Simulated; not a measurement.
Migration: a Se vacancy in zincblende ZnSe, 63 atoms, charge 0

Theory: DFT, PBEsol, PAW, plane waves.

Command:

```sh
dft run in.yaml --threads 8 --pin off --max-ram 118750MiB --runs-dir r --events-out ev --progress --plain --backend cuda --devices 0, --max-vram 170GiB
```

The input less its lattice and atoms:

```yaml
crystal:
  symmetry: { detect: false }
kpoints:
  mp_grid: { grid: [1, 1, 1], shift: [0.25, 0.25, 0.25] }
hamiltonian:
  xc: pbesol
scf:
  occupations: { method: fermi_dirac, width: 0.01 }
neb:
  images: 5
  f_tol: 0.06
  max_iterations: 90
  relax_end_points: true
```

First end, relaxed:

```
Zn Se
1.0
    11.26675    0.00000    0.00000
     0.00000   11.26675    0.00000
     0.00000    0.00000   11.26675
Zn Se
32 31
Direct
  0.00114 0.00091 0.00067
  0.99803 0.99779 0.50061
  0.99810 0.50093 0.99758
  0.99708 0.50058 0.50014
  0.50114 0.99787 0.99759
  0.50080 0.99685 0.50014
  0.50081 0.50056 0.99661
  0.47158 0.47135 0.47105
  0.25044 0.25024 0.99845
  0.24634 0.24614 0.49955
  0.25705 0.74865 0.99586
  0.25210 0.75194 0.50592
  0.74888 0.25684 0.99586
  0.75217 0.25189 0.50593
  0.75294 0.75271 0.00036
  0.72655 0.72635 0.54431
  0.25042 0.99870 0.24993
  0.25705 0.99618 0.74837
  0.24638 0.49985 0.24586
  0.25213 0.50621 0.75167
  0.74881 0.99604 0.25666
  0.75308 0.00057 0.75239
  0.75231 0.50627 0.25171
  0.72733 0.54350 0.72669
  0.99890 0.25021 0.24994
  0.99637 0.25684 0.74839
  0.99621 0.74861 0.25668
  0.00076 0.75289 0.75242
  0.50005 0.24618 0.24588
  0.50640 0.25192 0.75168
  0.50646 0.75211 0.25173
  0.54369 0.72714 0.72672
  0.12595 0.12574 0.12547
  0.12319 0.12300 0.62725
  0.12321 0.62755 0.12277
  0.12412 0.62566 0.62538
  0.62775 0.12300 0.12277
  0.62587 0.12391 0.62537
  0.62586 0.62566 0.12374
  0.37573 0.37553 0.12310
  0.37202 0.37180 0.62702
  0.37756 0.87377 0.12571
  0.38796 0.86509 0.62924
  0.87398 0.37735 0.12571
  0.86531 0.38776 0.62926
  0.87608 0.87587 0.12793
  0.87212 0.87190 0.62613
  0.37570 0.12340 0.37519
  0.37755 0.12602 0.87350
  0.37202 0.62733 0.37152
  0.38802 0.62959 0.86474
  0.87395 0.12598 0.37705
  0.87613 0.12818 0.87562
  0.86510 0.62968 0.38771
  0.87222 0.62656 0.87172
  0.12362 0.37549 0.37520
  0.12622 0.37737 0.87348
  0.12619 0.87374 0.37706
  0.12840 0.87592 0.87561
  0.62757 0.37181 0.37152
  0.62979 0.38780 0.86472
  0.62988 0.86490 0.38770
  0.62679 0.87202 0.87172
```

The last end differs by the jump below and was relaxed too.

Atom 62 (Se) jumps. The converged band:

| image | path length (Å) | energy (eV) | x of the mover (Å) | y (Å) | z (Å) |
| --- | --- | --- | --- | --- | --- |
| 0 | 0.00 | 0.000 | 7.097 | 9.745 | 4.368 |
| 1 | 0.86 | 0.250 | 7.014 | 9.731 | 4.458 |
| 2 | 1.72 | 1.294 | 6.913 | 9.507 | 4.757 |
| 3 | 2.58 | 2.270 | 6.729 | 9.105 | 5.205 |
| 4 | 3.90 | 1.741 | 6.630 | 8.178 | 5.885 |
| 5 | 5.22 | 0.505 | 6.961 | 7.342 | 6.660 |
| 6 | 6.54 | 0.060 | 7.018 | 7.011 | 7.062 |

Highest image (3):

```
Zn Se
1.0
    11.26675    0.00000    0.00000
     0.00000   11.26675    0.00000
     0.00000    0.00000   11.26675
Zn Se
32 31
Direct
  0.99587 0.99924 0.00848
  0.99969 0.00552 0.49501
  0.00058 0.49831 0.00289
  0.00662 0.49461 0.50292
  0.49798 0.99931 0.99446
  0.49426 0.99625 0.51680
  0.49502 0.50722 0.00318
  0.46906 0.48463 0.47294
  0.24847 0.25067 0.00318
  0.25298 0.24539 0.50012
  0.26405 0.74664 0.99850
  0.25009 0.74770 0.49777
  0.74871 0.24868 0.00436
  0.74761 0.24273 0.49756
  0.74897 0.75091 0.99686
  0.79686 0.76533 0.49331
  0.25372 0.99868 0.25092
  0.23797 0.00230 0.75686
  0.24426 0.49812 0.25355
  0.25348 0.50303 0.75601
  0.71019 0.96500 0.25764
  0.74967 0.99963 0.75776
  0.74864 0.50305 0.24981
  0.75966 0.48690 0.76576
  0.99028 0.23958 0.25433
  0.99743 0.25275 0.75038
  0.00558 0.75161 0.24271
  0.01149 0.74777 0.75637
  0.50054 0.24868 0.24685
  0.50011 0.24928 0.75193
  0.54761 0.79291 0.24879
  0.52145 0.74578 0.70729
  0.12477 0.12398 0.12902
  0.12126 0.12824 0.62484
  0.12946 0.62426 0.12024
  0.12748 0.62209 0.62621
  0.62277 0.12097 0.12403
  0.62539 0.12365 0.63008
  0.62620 0.62879 0.12682
  0.37311 0.37641 0.12649
  0.37411 0.37420 0.62712
  0.38222 0.87473 0.12837
  0.35829 0.87653 0.63353
  0.87410 0.37418 0.12832
  0.86921 0.37459 0.62177
  0.86841 0.87287 0.12874
  0.89026 0.88199 0.63812
  0.38193 0.12027 0.37737
  0.37072 0.12658 0.87441
  0.37119 0.63180 0.36270
  0.38872 0.63100 0.86290
  0.85711 0.10879 0.36880
  0.87605 0.12643 0.87852
  0.88639 0.62007 0.37181
  0.87670 0.62529 0.87487
  0.12206 0.36535 0.37524
  0.12466 0.37532 0.87533
  0.12432 0.87561 0.37371
  0.12540 0.87376 0.88740
  0.62486 0.37581 0.37511
  0.62068 0.37575 0.88008
  0.59722 0.80813 0.46196
  0.62085 0.86883 0.86752
```

(1) What are the barriers forward and back?

Time: 66 s of wall time on one NVIDIA GB200 with 8 processor threads, on a host shared with other runs; peak host memory 3.1 GiB.

## Answers

(1) 2.270 eV forward and 2.210 eV back, at the single k point (¼, ¼, ¼) without its symmetry partners. The two differ because the ends relaxed into different distortions; from the lower end the barrier is the larger one. The one k point singles out an axis, so the ends can be distorted along it and jumps that symmetry makes equal can differ. At the first end the four neighbours lie 1.85, 1.86, 1.87, 3.00 Å from the vacant site; one stands apart, as that axis makes it, so a match with measurement can be chance. The highest image climbed; that it is a first-order saddle isn't proved.
